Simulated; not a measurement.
# Property card for Cd5HgSe6

These are results of an electronic-structure code, DFT PBE, scalar-relativistic, plane waves, PAW, not measurements.

Cutoff 420 eV; k points 12×12×2 on the computed 12-atom cell (Γ-centred); Gaussian smearing, width 0.01 eV; no spin polarisation.

The structure is relaxed at this level of theory with its symmetry kept, and needn't be the ground state of this composition.

```yaml
crystal:
  lattice:
    - [4.39002, 0.00000, 0.00000]
    - [-2.19501, 3.80187, 0.00000]
    - [0.00000, 0.00000, 21.48880]
  atoms:
    - { symbol: Cd, position: [0.00000, 0.00000, 0.99946] }
    - { symbol: Cd, position: [0.33333, 0.66667, 0.83325] }
    - { symbol: Cd, position: [0.66667, 0.33333, 0.66706] }
    - { symbol: Cd, position: [0.00000, 0.00000, 0.50069] }
    - { symbol: Cd, position: [0.66667, 0.33333, 0.16554] }
    - { symbol: Hg, position: [0.33333, 0.66667, 0.33371] }
    - { symbol: Se, position: [0.33333, 0.66667, 0.95815] }
    - { symbol: Se, position: [0.66667, 0.33333, 0.79196] }
    - { symbol: Se, position: [0.00000, 0.00000, 0.62572] }
    - { symbol: Se, position: [0.33333, 0.66667, 0.45962] }
    - { symbol: Se, position: [0.66667, 0.33333, 0.29047] }
    - { symbol: Se, position: [0.00000, 0.00000, 0.12437] }
```

| Quantity | Value |
| --- | --- |
| Space group | P3m1 (No. 156) |
| Volume per atom | 29.89 Å³ |
| Formation energy from the elements' standard states (uncorrected) | -0.562 eV/atom |
| Kohn–Sham band gap | 0.09 eV |
| Orbital (Löwdin) character of the top 1 eV of the valence band | Se 4p 90 % |
| Orbital (Löwdin) character of the lowest 1 eV of the conduction band | Se 4p 39 %, Cd 5s 28 %, Hg 6s 17 %, Se 4s 12 % |

Spin-orbit coupling is left out, which matters for the bands of heavy elements.

The cell was found from a structure generator's guess, not taken from experiment. Kohn–Sham gaps at this level usually fall short of measured ones. Löwdin shares on free-atom orbitals overweight diffuse shells in the empty bands.

Wall time of the runs with 12 atoms in the input, where recorded: PBE single point, 20 min; PBE cell relaxation, 20 min. They ran on one thread of Intel Xeon at 2.5 GHz (Skylake/Cascade Lake). Launch command: `dft run input.yaml --threads 1 --pin off --max-ram 2560MiB --backend cpu --events-out ev --progress --plain --runs-dir out`. Each time covers all that its run computed. The hosts were shared, and the program was a development build.
